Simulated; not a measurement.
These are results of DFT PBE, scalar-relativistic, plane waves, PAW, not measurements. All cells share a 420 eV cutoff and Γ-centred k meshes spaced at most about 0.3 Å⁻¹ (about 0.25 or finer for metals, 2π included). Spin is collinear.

Each guess is relaxed in cell and atoms at zero pressure, on a coarse mesh first where it starts far from rest and then on a converged one. The steps can't lower the symmetry of the start, but it can rise. Energies are static (0 K, no zero-point motion).

Two unrelaxed guesses for CrAuF3:

Guess 1. (collinear spin from parallel moments)

```xyz
5
Lattice="3.7906 0.0000 0.0000 0.0000 3.7906 0.0000 0.0000 0.0000 4.0343" Properties=species:S:1:pos:R:3 pbc="T T T"
Cr    1.8953    1.8953    2.1712
Au    0.0000    0.0000    0.0000
F     1.8953    1.8953    0.4559
F     1.8953    0.0000    2.4811
F     0.0000    1.8953    2.4811
```

Guess 2. (collinear spin from parallel moments)

```xyz
5
Lattice="3.7770 0.0000 0.0000 0.0000 3.7770 0.0000 0.0000 0.0000 3.7770" Properties=species:S:1:pos:R:3 pbc="T T T"
Cr    0.0000    0.0000    0.0000
Au    1.8885    1.8885    1.8885
F     1.8885    0.0000    0.0000
F     0.0000    1.8885    0.0000
F     0.0000    0.0000    1.8885
```

**Question.** Do they relax into the same structure? If not, which is lower?

**Answer.** Yes. Both fall into one structure. Guess 1: P4mm at 11.6 Å³/atom → Pm-3m (cubic perovskite type) at 13.6 Å³/atom; Guess 2: Pm-3m at 10.8 Å³/atom → Pm-3m (cubic perovskite type) at 13.6 Å³/atom. Conventional cell: a = 4.077 Å. Cr is surrounded by 6 F at 2.04 Å; Au is surrounded by 12 F at 2.88 Å (long contacts); F is surrounded by 2 Cr at 2.04 Å, 4 Au at 2.88 Å and 8 F at 2.88 Å.

```xyz
5
Lattice="4.0767 0.0000 0.0000 0.0000 4.0767 0.0000 0.0000 0.0000 4.0767" Properties=species:S:1:pos:R:3 pbc="T T T"
Cr    0.0000    0.0000    0.0000
Au    2.0384    2.0384    2.0384
F     2.0384    0.0000    0.0000
F     0.0000    2.0384    0.0000
F     0.0000    0.0000    2.0384
```

Ends held by symmetry can be saddle points. These runs have no spin–orbit coupling, which can matter for Au. In such compounds of Cr a zero gap at this level may well be an artefact, since no Hubbard U is applied. Another magnetic order may lie lower.
